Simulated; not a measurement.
Method: DFT PBE, scalar-relativistic, plane waves, PAW. Settings: cutoff 420 eV, Γ-centred meshes spaced at most about 0.3 Å⁻¹, and about 0.25 Å⁻¹ or finer for metals (2π included), Gaussian smearing. No spin polarisation in the final relaxations.

Temperature and zero-point effects are left out.

Two relaxed structures of Cd2Se3S:

A.

```yaml
crystal:
  lattice:
    - [5.35940, 0.00000, 0.00000]
    - [-2.67970, 4.64138, 0.00000]
    - [0.00000, 0.00000, 7.43073]
  atoms:
    - { symbol: Cd, position: [0.00000, 0.00000, 0.18103] }
    - { symbol: Cd, position: [0.00000, 0.00000, 0.81897] }
    - { symbol: Se, position: [0.17274, 0.82726, 0.50000] }
    - { symbol: Se, position: [0.17274, 0.34547, 0.50000] }
    - { symbol: Se, position: [0.65453, 0.82726, 0.50000] }
    - { symbol: S, position: [0.66667, 0.33333, 0.00000] }
```

B.

```yaml
crystal:
  lattice:
    - [5.27221, 0.00000, 0.00000]
    - [-2.63610, 4.56586, 0.00000]
    - [0.00000, 0.00000, 6.23460]
  atoms:
    - { symbol: Cd, position: [0.33333, 0.66667, 0.41381] }
    - { symbol: Cd, position: [0.66667, 0.33333, 0.58619] }
    - { symbol: Se, position: [0.50000, 0.50000, 0.00000] }
    - { symbol: Se, position: [0.50000, 0.00000, 0.00000] }
    - { symbol: Se, position: [0.00000, 0.50000, 0.00000] }
    - { symbol: S, position: [0.00000, 0.00000, 0.50000] }
```

Problem. Which is lower in energy, and by how much?

Solution. B is lower, by 63 meV/atom. A has space group P-6m2 (No. 187), 30.8 Å³/atom and no gap on its mesh; B has space group P-3m1 (No. 164), 25.0 Å³/atom and no gap. Counting S or Se atoms around Cd (for each partner element, those within 1.25 times its shortest distance or 1.15 times the sum of covalent radii, where it is the nearest in units of that sum or under 1.3), A has Cd 3 and B has Cd 6. A holds Se–Se units of three or more atoms (shortest 2.58 Å); B holds Se–Se nets (shortest 2.64 Å). The denser one is the lower, and pressure would at first widen the difference. Even the lower one lies +0.16 eV/atom against the reference forms of the elements (uncorrected), so neither is stable at this level. In A, Cd is surrounded by 1 Cd at 2.69 Å, 3 Se at 2.86 Å and 3 S at 3.37 Å; Se is surrounded by 2 Se at 2.58 Å, 2 Se at 2.78 Å and 2 Cd at 2.86 Å; S is surrounded by 6 Cd at 3.37 Å. In B, Cd has 3 Se at 3.00 Å, 3 S at 3.09 Å and 3 Cd at 3.23 Å; Se is surrounded by 4 Se at 2.64 Å and 2 Cd at 3.00 Å; S is surrounded by 6 Cd at 3.09 Å. Both come from invented guesses. A third cell relaxed alike, in P-4m2, lies 264 meV/atom below the lower of the two.

Cells relaxed within their symmetry can be saddle points.

Timing: 3 of the runs behind this (PBE cell relaxation; inputs of 6 atoms) needed 6.1 to 7.2 min of wall time each, on one thread of Arm Neoverse V1. Launch command: `dft run input.yaml --threads 1 --pin off --max-ram 2560MiB --backend cpu --events-out ev --progress --plain --runs-dir out`. The hosts were shared, so the times are rough. The program was a development build.
